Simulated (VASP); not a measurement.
The system is VSe.

```
CELL_PARAMETERS angstrom
3.31951 0.00000 0.00000
0.00000 3.31951 0.00000
0.00000 0.00000 3.31951
ATOMIC_POSITIONS crystal
V 0.00000 0.00000 0.00000
Se 0.50000 0.50000 0.50000
```

The cell comes from a database or a generator and needn't be the stable form of this composition.

Base run:

| Item | Value |
| --- | --- |
| Program | VASP 6.6.1 |
| Functional | PBE |
| Potentials or basis | VASP PAW PBE potentials, release 64 (V_sv, Se) |
| Cutoff | 520 eV |
| k mesh | 6 × 6 × 6 |
| Occupations | gaussian, width 0.05 eV |
| Spin | collinear spin, ferromagnetic start |
| Starting moments | [2.0, 0.0] μB |
| Hubbard terms | V d U = 4 eV |

Its results: band gap on the k mesh none (metal or under the smearing width); pressure 0.1 GPa; net moment 3.00 μB per cell; site moments V +2.88; Se -0.34 μB.

Task: The run is repeated on the same cell with these changes: hubbard terms from V d U = 4 eV to V d U = 2 eV; further incar settings from ALGO = Normal; EDIFF = 1e-06; NBANDS = 20 to ALGO = Fast; EDIFF = 1e-07; NBANDS = 20. What comes out?

Result: Band gap on the k mesh none (metal or under the smearing width); pressure -2.6 GPa; net moment 2.97 μB per cell; site moments V +2.78; Se -0.28 μB.

Timing: of two timed runs behind this (PBE+U single point; inputs of 2 atoms), the shorter took 49 s of wall time and the longer 62 s, on one MPI rank of Intel Xeon Platinum 8259CL (Skylake/Cascade Lake). Launch command: `mpirun -np 1 vasp_std > vasp.out`. The hosts were shared with other jobs.
